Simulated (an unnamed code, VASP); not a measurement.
# One calculation of TiH, two programs

Contents of INCAR:

```
SYSTEM = TiH
  PREC = Accurate
  ENCUT = 520
  EDIFF = 1E-7
  ISMEAR = 0
  SIGMA = 0.1
  LREAL = .False.
  LASPH = .True.
  NELM = 80
  ALGO = Normal
  ISIF = 2
  LWAVE = .False.
  LCHARG = .True.
  GGA = PE
  LELF = .True.
  LVHAR = .True.
  NBANDS = 21
```

File KPOINTS:

```
regular mesh
0
Gamma
  6 6 6
  0 0 0
```

POSCAR

```
TiH
1.0
   -1.7498013000      2.4096929700      2.7575673900
    1.7498013000     -2.4096929700      2.7575673900
    1.7498013000      2.4096929700     -2.7575673900
Ti H
2 2
Direct
    0.3174955600      0.8174955600      0.5000000000
    0.6825044400      0.1825044400      0.5000000000
    0.0000000000      0.0000000000      0.0000000000
    0.0000000000      0.5000000000      0.5000000000
```

Input for the unnamed code:

```yaml
crystal:
  lattice:
    - [-1.7498013, 2.40969297, 2.75756739]
    - [1.7498013, -2.40969297, 2.75756739]
    - [1.7498013, 2.40969297, -2.75756739]
  atoms:
    - { symbol: Ti, position: [0.31749556, 0.81749556, 0.5] }
    - { symbol: Ti, position: [0.68250444, 0.18250444, 0.5] }
    - { symbol: H, position: [0.0, 0.0, 0.0] }
    - { symbol: H, position: [0.0, 0.5, 0.5] }
basis:
  ecutwfc: 420
kpoints:
  mp_grid: { grid: [6, 6, 6] }
hamiltonian:
  xc: pbe
scf:
  occupations: { method: gaussian, width: 0.1 }
  lower_state_search: "off"
output:
  forces: true
  stress: true
  eigenvalues: true
```

Alike in both runs: task single point; functional PBE; k mesh 6 × 6 × 6; occupations gaussian, width 0.1 eV; no spin polarisation.

```csv
,VASP,unnamed code
version,VASP 6.6.1,unnamed code
potentials or method,"VASP PAW PBE potentials, release 64 (Ti_sv, H)","scalar-relativistic, plane waves, PAW"
plane-wave cutoff (eV),520,420
valence electrons in the cell,26,26
```

```tsv
	VASP	unnamed code	unnamed code less VASP
gap on the k mesh at the Fermi level (eV)	none	none	-
pressure (GPa)	-4.1	-4.8	-0.68
largest component of the traceless stress (GPa)	2.27	1.64	-0.633
rms of the force components (eV/Å)	0.854	0.695	-0.1595
```

Atom by atom the forces differ by 0.159 eV/Å (rms over components). A gap of «none» marks a metal or a gap that the smearing closes.

Caveats: the k mesh is coarse (spacing up to 0.37 Å⁻¹), so the values aren't converged; forces of over 1 eV/Å show positions far from the minimum, so gaps and moduli don't describe the material at rest.

How long it took:

- unnamed code: 1.6 s of wall time on 1 thread of an Intel Xeon Platinum 8488C (Sapphire Rapids), started by `dft run input.yaml --threads 1 --pin off --max-ram 2560MiB --backend cpu --events-out ev --progress --plain --runs-dir out`.

Each run was timed once on a host shared with other jobs, which can slow it. A time includes anything else that the run computed. The unnamed code was a development build.
